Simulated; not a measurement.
YP (zincblende), relaxed with r2SCAN, was run under altered settings. All numbers are computed, without spin polarisation but where a row says otherwise.

```yaml
crystal:
  lattice:
    - [0.00000, 3.14490, 3.14490]
    - [3.14490, 0.00000, 3.14490]
    - [3.14490, 3.14490, 0.00000]
  atoms:
    - { symbol: Y, position: [0.00000, 0.00000, 0.00000] }
    - { symbol: P, position: [0.25000, 0.25000, 0.25000] }
```

The base run's other keys:
```yaml
kpoints:
  mp_grid: { grid: [4, 4, 4] }
hamiltonian:
  xc: hse06
scf:
  occupations: { method: fixed }
  n_extra_bands: 4
```

It takes 14 iterations with 1243 plane waves at 420 eV and 8 k points, and leaves a mean stress of -0.22 GPa. The gap over this mesh is 2.373 eV.

Outcomes, with energy and stress as changes against the base:
```csv
setting,outcome,ΔF (meV/atom),Δ mean stress (GPa),gap on the mesh (eV),iterations
"PBE hybrid, exx coeff 0.5, omega 0.5 1/Å",converged,–,+0.1,2.267,17
"PBE hybrid, exx coeff 0.2, omega 0.2078 1/Å",converged,–,0.0,2.222,13
"PBE hybrid, exx coeff 1.5, omega 0.2078 1/Å",refused,–,–,–,–
"PBE hybrid, exx coeff 0.05, omega 0.1 1/Å",converged,–,+0.1,1.844,10
scf.convergence.dr2_threshold: 1e-12,converged,0.0,0.0,2.373,19
basis.xc_grid: 1,converged,0.0,0.0,2.373,14
```
A dash marks a value that wasn't obtained or can't be compared. Stress is positive in compression.

- PBE hybrid, exx coeff 0.5, omega 0.5 1/Å. That is 50 % exact exchange, screened with ω = 0.5 1/Å, against HSE06's 25 % screened at 0.208 1/Å. The mean stress moves by +0.1 GPa and the gap on the mesh by -0.106 eV (to 2.267). Totals of different functionals aren't comparable.
- PBE hybrid, exx coeff 0.2, omega 0.2078 1/Å. That is 20 % exact exchange, screened with ω = 0.2078 1/Å, against HSE06's 25 % screened at 0.208 1/Å. The mean stress moves by 0.0 GPa and the gap on the mesh by -0.151 eV (to 2.222). Totals of different functionals aren't comparable.
- PBE hybrid, exx coeff 1.5, omega 0.2078 1/Å. It is rejected at once. Error: invalid value for `hamiltonian.xc.exx.coeff`: must be finite and in (0, 1]; got 1.5
- PBE hybrid, exx coeff 0.05, omega 0.1 1/Å. That is 5 % exact exchange, screened with ω = 0.1 1/Å, against HSE06's 25 % screened at 0.208 1/Å. The mean stress moves by +0.1 GPa and the gap on the mesh by -0.529 eV (to 1.844). Totals of different functionals aren't comparable. The program warns that on this mesh the truncation of the exchange isn't bounded, so part of the change can be an error of the mesh.

Within 1 meV an atom, 0.1 GPa and 0.005 eV of the base stay: scf.convergence.dr2_threshold: 1e-12; basis.xc_grid: 1.

The stress of a hybrid is loosely converged in these runs.

The meshes of the hybrids are coarse, so their gaps aren't converged to the digits shown.

Time and hardware: 6 of the runs behind this (inputs of 2 atoms) took 26 to 38 s of wall time each (median 31 s), on 4 threads (processor not recorded). Among them: HSE06 single point, 29 s. Launch command: `dft run input.yaml --threads 4 --pin off --max-ram 3686MiB --backend cpu --events-out ev --progress --plain --runs-dir out`. The program was a development build.
